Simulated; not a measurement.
Theory: DFT PBE, scalar-relativistic, plane waves, PAW, and for the lanthanide a 4f-in-core norm-conserving potential. All cells share a 690 eV cutoff and Γ-centred k meshes spaced at most about 0.3 Å⁻¹ (about 0.25 or finer for metals, 2π included). No spin polarisation.

Each guess is relaxed in cell and atoms at zero pressure, on a coarse mesh first where it starts far from rest and then on a converged one. The steps can't lower the symmetry of the start, but it can rise. Energies are static (0 K, no zero-point motion).

This guess for TbN isn't its lowest structure:

```
CELL_PARAMETERS angstrom
0.00000 2.66958 2.66958
2.66958 0.00000 2.66958
2.66958 2.66958 0.00000
ATOMIC_POSITIONS crystal
Tb 0.00000 0.00000 0.00000
N 0.25000 0.25000 0.25000
```

Question: Where does the relaxation end?

Answer: F-43m at 19.0 Å³/atom → F-43m (zinc blende type) at 18.5 Å³/atom. Conventional cell: a = 5.294 Å. Tb is surrounded by 4 N at 2.29 Å; N has 4 Tb at 2.29 Å.

```yaml
crystal:
  lattice:
    - [0.00000, 2.64690, 2.64690]
    - [2.64690, 0.00000, 2.64690]
    - [2.64690, 2.64690, 0.00000]
  atoms:
    - { symbol: Tb, position: [0.00000, 0.00000, 0.00000] }
    - { symbol: N, position: [0.75000, 0.75000, 0.75000] }
```

Question: How far does this end lie above the lowest form of TbN relaxed in the same way, and what is that form?

Answer: It lies 207 meV/atom above the lowest of the 4 forms computed, a structure that the Crystallography Open Database (COD) lists, of the rock salt type. Space group Fm-3m (No. 225), cubic, a = 4.936 Å. Tb is surrounded by 6 N at 2.47 Å; N is surrounded by 6 Tb at 2.47 Å. That form has 15.0 Å³/atom and no gap on its mesh; the guess's end has 1.89 eV. Counting N atoms around Tb (those within 1.25 times the shortest such distance or 1.15 times the sum of covalent radii, 1.27 where that leaves under three), the guess's end has Tb 4 and the lowest form has Tb 6. Shaken at random and relaxed again, the guess's end came back.

Kohn–Sham gaps at this level usually fall short of measured ones. The zero gap of Fm-3m may come from the functional, which often closes small gaps. Some types were kept out of the candidates beforehand, so the set may lack a known form.

The lanthanide is trivalent by construction, without f bands, f moments or other valences.
